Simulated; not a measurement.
ZrS₂ built on the CdCl2 prototype, relaxed with r2SCAN+rVV10: it is trigonal, R-3m (No. 166); conventional cell a = 3.679 Å, c = 17.968 Å, 23.40 Å³ an atom. Zr is surrounded by 6 S at 2.57 Å; S is surrounded by 3 Zr at 2.57 Å. One-shot G0W0@PBE in a plane-wave code on a 6×6×6 mesh (contour deformation, no spin-orbit coupling), from a PBE gap of 0.851 eV over the mesh points (the G0W0 gap is indirect on the mesh); the number N of bands summed and the screening cutoff rise together. Note: simulated data, non-magnetic, for a generated structure that need not be the stable one.

| N | cutoff (eV) | 1000/N | G0W0 gap (eV) |
| --- | --- | --- | --- |
| 171 | 100 | 5.848 | 1.673 |
| 396 | 180 | 2.525 | 1.748 |

Q: Lay a straight line in 1000/N through these rows.

A: The slope is -0.0226 eV per unit of 1000/N and the intercept 1.805 eV.

Q: Predict the gap at N = 758 (260 eV).

A: 1.805 + (-0.0226) × 1.319 = 1.775 eV; the run gives 1.767 eV, -0.008 eV from the line.

Q: With that run's result added, what limit do the last two rows suggest?

A: Their slope is (1.767 − 1.748)/(1.319 − 2.525) = -0.0158, which meets 1/N = 0 at 1.79 eV, against 1.805 eV from the first line. The slope flattens, so the first line overshoots; the k mesh isn't extrapolated.

The runs are scalar-relativistic, without spin-orbit coupling.

Timing: 3 timed runs behind this (inputs of 3 atoms) took 47 s to 2.2 min of wall time each, on one NVIDIA H100 GPU, with 2 threads of AMD EPYC 7R13 (Zen 3). The hosts were shared with other jobs. The program was a development build.
